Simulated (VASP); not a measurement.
The system is Zr2Au.

```
Zr Au
1.0
     0.00000    3.12758    0.00000
     3.12758    0.00000    0.00000
     1.56379    1.56379   -5.61728
Zr Au
2 1
Direct
  0.34000 0.34000 0.32000
  0.66000 0.66000 0.68000
  0.00000 0.00000 0.00000
```

The cell was built by a generator and needn't be a form met in nature.

| Property | Result |
| --- | --- |
| Program | VASP 6.6.1 |
| Task | relaxation of cell and atoms |
| Functional | r2SCAN |
| Potentials or basis | VASP PAW PBE potentials, release 64 (Zr_sv, Au) |
| Cutoff | 600 eV |
| k mesh | 8 × 8 × 8 |
| Occupations | fermi-dirac, width 0.05 eV |
| Spin | no spin polarisation |

At the start: pressure 24.6 GPa; volume 18.32 Å³/atom.

**Question.** Where does the relaxation end?

**Answer.** Over 11 steps the energy falls by 192.0 meV/atom and the volume is 21.10 Å³/atom (+15.2 %); space group I4/mmm (No. 139, to 0.05 Å).

The path:
| step | energy change (eV) | largest force (eV/Å) | pressure (GPa) | volume (Å³) |
| --- | --- | --- | --- | --- |
| 1 | 0.0000 | 0.1123 | 24.56 | 54.95 |
| 2 | 0.6269 | 0.0681 | -18.21 | 80.43 |
| 3 | -0.5712 | 0.0896 | -1.15 | 63.97 |
| 4 | -0.5733 | 0.0872 | -0.18 | 63.48 |
| 5 | -0.5733 | 0.0861 | 0.18 | 63.30 |
| 6 | -0.5747 | 0.0363 | 0.15 | 63.32 |
| 7 | -0.5757 | 0.0484 | 0.10 | 63.35 |
| 8 | -0.5758 | 0.0566 | 0.10 | 63.35 |
| 9 | -0.5761 | 0.0169 | -0.21 | 63.50 |
| 10 | -0.5761 | 0.0167 | -0.20 | 63.50 |
| 11 | -0.5761 | 0.0220 | 0.18 | 63.31 |

Final structure:
```
CELL_PARAMETERS angstrom
0.00000 3.30118 0.00000
3.30118 0.00000 0.00000
1.65059 1.65059 -5.80917
ATOMIC_POSITIONS crystal
Zr 0.34028 0.34028 0.31944
Zr 0.65972 0.65972 0.68056
Au 0.00000 0.00000 0.00000
```

Caveat: the volume moved by over 15 % at a fixed basis, so the end points are rough; the PAW data sets were made with another functional, which shifts forces and pressure a little.

Timing: the r2SCAN cell relaxation behind this (3 atoms in its input) took 70 min of wall time on one MPI rank of Intel Xeon Platinum 8375C (Ice Lake). Launch command: `mpirun -np 1 vasp_std > vasp.out`. The host was shared, so the time is rough.
